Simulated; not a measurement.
Rb₅BeRu: from a trial structure to a relaxed crystal

The calculation used an electronic-structure code, DFT PBE, scalar-relativistic, plane waves, PAW. Cutoff 420 eV, Γ-centred k mesh, Gaussian smearing, no spin polarisation in the final step.

The start puts Rb₅BeRu on the sites of a reported TbIn5Rh cell (P4/mmm, No. 123), with Be in place of Tb, Ru in place of Rh, Rb in place of In, at a guessed volume.

```
Rb Be Ru
1.0
     5.19151    0.00000    0.00000
     0.00000    5.19151    0.00000
     0.00000    0.00000    8.39331
Rb Be Ru
5 1 1
Direct
  0.50000 0.50000 0.00000
  0.00000 0.50000 0.30190
  0.50000 0.00000 0.30190
  0.00000 0.50000 0.69810
  0.50000 0.00000 0.69810
  0.00000 0.00000 0.00000
  0.00000 0.00000 0.50000
```

Cell and atoms relax at zero pressure; the relaxation can't lower the symmetry of the start. After a coarse first stage the cell is made exact in the group found at 0.06 Å.

Energies over the elements count from the elements' standard structures at the same level, with no empirical corrections.

Question: What does it relax into?

Answer: It keeps P4/mmm (No. 123). Conventional cell: a = 5.802 Å, c = 10.425 Å. Around Rb on Wyckoff site c (1 atom of the primitive cell) lie 4 Be at 4.10 Å and 8 Rb at 4.37 Å; Rb on Wyckoff site i (4 atoms of the primitive cell) is coordinated by 2 Ru at 3.49 Å, 5 Rb at 3.89–4.10 Å, 2 Be at 4.37 Å and 2 Rb at 4.37 Å; Be is coordinated by 4 Rb at 4.10 Å and 8 Rb at 4.37 Å (next Ru at 5.21 Å); Ru has 8 Rb at 3.49 Å.

```xyz
7
Lattice="5.8024 0.0000 0.0000 0.0000 5.8024 0.0000 0.0000 0.0000 10.4252" Properties=species:S:1:pos:R:3 pbc="T T T"
Rb    2.9012    2.9012    0.0000
Rb    0.0000    2.9012    3.2681
Rb    2.9012    0.0000    3.2681
Rb    0.0000    2.9012    7.1571
Rb    2.9012    0.0000    7.1571
Be    0.0000    0.0000    0.0000
Ru    0.0000    0.0000    5.2126
```

Question: What are its volume, energy, density and gap?

Answer: The volume per atom is 50.14 Å³ and the density is 2.54 g/cm³. The energy over the elements is 1.08 eV/atom. The gap on the 8×8×4 mesh is 0 eV (a metal).

The final run used a 8×8×4 mesh on its 7-atom cell and 0.10 eV smearing. The k mesh leaves about 4 meV/atom of noise in metals. A structure relaxed within its symmetry needn't be a true minimum.

Cost: 4 runs of about 3.3 core-minutes in all, on Intel Xeon Platinum 8488C (Sapphire Rapids) (shared hosts).